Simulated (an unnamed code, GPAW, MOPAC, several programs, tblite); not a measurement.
# Many methods on one cell: SnFBr (Janus 2H monolayer)

A free-standing Janus 2H monolayer of SnFBr, relaxed with r2SCAN in the unnamed code, was computed with several methods. The sheet's in-plane cell has a = 3.874 Å, b = 3.874 Å (γ = 120.0°), and its outermost atoms lie 3.04 Å apart along the normal. Around Sn lie 3 F at 2.47 Å and 3 Br at 2.99 Å; around F lie 3 Sn at 2.47 Å and 1 Br at 3.04 Å; around Br lie 3 Sn at 2.99 Å and 1 F at 3.04 Å. Values at 0 K without nuclear motion; spin polarisation is off, and the phase may be a hypothetical one.

```xyz
3
Lattice="3.8742 0.0000 0.0000 -1.9371 3.3552 0.0000 0.0000 0.0000 29.4763" Properties=species:S:1:pos:R:3 pbc="T T F"
Sn    0.0000    2.2368    9.3103
F     1.9371    1.1184   10.3630
Br    1.9371    1.1184    7.3267
```
Periodic in the plane only; c spans the vacuum.

Gaps and times are for a single point on this cell. Times are rough, from shared hosts (Arm Neoverse V2), and each method has its own mesh and cell size. PM6 (MOPAC), PM7 (MOPAC), GFN1-xTB (tblite), GFN2-xTB (tblite) treat a cluster of cells at its zone centre, which samples few k points: where these miss a band edge, the gap comes out too large for that reason alone. Gaps from k meshes are read at a limited set of points (mesh, symmetry points, PBE's band edges), so each method's own least gap may be somewhat smaller. xTB and the PM methods were fitted mostly to molecules, and can miss a solid's gap by electronvolts. Minimal bases can be far off for gaps. GLLB-SC's gap includes the derivative discontinuity. d marks a direct gap, i an indirect one (no mark: not told apart).

| method | kind | gap (eV) | atoms computed | processor time |
| --- | --- | --- | --- | --- |
| PM7 (MOPAC) | semi-empirical | 7.05 | 27 | – |
| PM6 (MOPAC) | semi-empirical | 6.70 | 27 | – |
| GFN1-xTB (tblite) | tight binding | 3.97 | 27 | – |
| GFN2-xTB (tblite) | tight binding | 3.40 | 27 | – |
| light PBE (260 eV and a coarse mesh) | light plane-wave | 2.65 i | 3 | 3.8 s |
| PBE/single zeta (GPAW) | small basis | 2.60 i | 3 | – |
| PBE | semilocal | 2.63 i | 3 | 16 s |
| r2SCAN | semilocal | 2.86 i | 3 | 41 s |
| GLLB-SC (GPAW) | model potential | 4.38 | 3 | – |

Against r2SCAN (2.86 eV) and with closed or daggered gaps left aside, the nearest gap at the points sampled is that of light PBE (260 eV and a coarse mesh) (-0.21 eV) and the farthest that of PM7 (MOPAC) (+4.19 eV). r2SCAN is only a yardstick of convenience: semilocal gaps usually lie below measured ones, which GLLB-SC and hybrids aim to mend.

Spin-orbit coupling is left out, which matters wherever the heavy atoms make up the band edges.
